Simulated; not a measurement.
Na2Te (antifluorite), relaxed with r2SCAN in a plane-wave code. The symmetry is Fm-3m (No. 225, cubic); conventional cell a = 7.278 Å, 32.13 Å³ an atom. Te has 8 Na at 3.15 Å; Na has 4 Te at 3.15 Å.

The axes x, y and z are those of this cell:
```yaml
crystal:
  lattice:
    - [0.00000, 3.63908, 3.63908]
    - [3.63908, 0.00000, 3.63908]
    - [3.63908, 3.63908, 0.00000]
  atoms:
    - { symbol: Te, position: [0.00000, 0.00000, 0.00000] }
    - { symbol: Na, position: [0.25000, 0.25000, 0.25000] }
    - { symbol: Na, position: [0.75000, 0.75000, 0.75000] }
```

Unstrained: PBE gives a direct gap of 2.088 eV at Γ. The r2SCAN gap is direct at Γ: 2.668 eV. The HSE06 gap is direct at Γ: 2.886 eV. Meshes: PBE 6×6×6, r2SCAN 6×6×6, HSE06 4×4×4. Strains are changes of length per length. After each strain the atoms were relaxed again with r2SCAN within the symmetry that the strain leaves, so tilts or polar shifts that break it weren't tested; points keep the names that they have in the unstrained zone. The values are computed, spin-unpolarised, and not measurements.

Question: Apply epitaxial -0.54 % in the plane normal to [111], free normal strain +0.27 %. How far does the gap move, against the unstrained cell?

Answer: PBE: the gap goes from 2.088 to 2.102 eV (+0.014 eV); with r2SCAN the top three valence levels at Γ, degenerate before, become 2+1 from the top over 23 meV. r2SCAN: the gap goes from 2.668 to 2.684 eV (+0.016 eV). HSE06: the gap goes from 2.886 to 2.902 eV (+0.016 eV). The r2SCAN energy rises by 0.3 meV an atom.

Question: One strain changed the r2SCAN stress by xx +0.75, yy +0.75, zz +1.82 GPa (compression positive) and the gap by +0.063 eV (PBE), +0.075 eV (r2SCAN), +0.076 eV (HSE06). Which kind of strain was it, and roughly how large?

Answer: Uniaxial -4.77 % along z, other directions held. The pattern of the stress gives the kind; the size needs the stiffness, so it is an estimate.

Question: One strain changed the r2SCAN stress by xx +1.14, yy +1.14, zz 0.00 GPa (compression positive) and the gap by +0.047 eV (PBE), +0.056 eV (r2SCAN), +0.057 eV (HSE06). Which kind of strain was it, and roughly how large?

Answer: Epitaxial -2.74 % in the xy plane, free normal strain +2.10 %. The pattern of the stress gives the kind; the size needs the stiffness, so it is an estimate.

No spin-orbit coupling is included; it can move band edges with weight on the heavy atoms by tenths of an eV.

The meshes of the hybrids are coarse, so their gaps aren't converged to the digits shown.

The splittings at Γ are without spin-orbit coupling, which regroups them where it is of like size or larger.

Wall time of the runs with 3 atoms in the input: PBE single point (4 runs), 0.92 to 2.6 s each; r2SCAN single point (4 runs), 2.2 to 6.3 s each; HSE06 single point (4 runs), 19 to 69 s each. They ran on 2 to 4 threads of Arm Neoverse N1 or Arm Neoverse V2. Launch command of the longest: `dft run input.yaml --threads 2 --pin off --max-ram 2211MiB --backend cpu --events-out ev --progress --plain --runs-dir out`. This isn't a like-for-like benchmark. The hosts were shared, and the program was a development build.
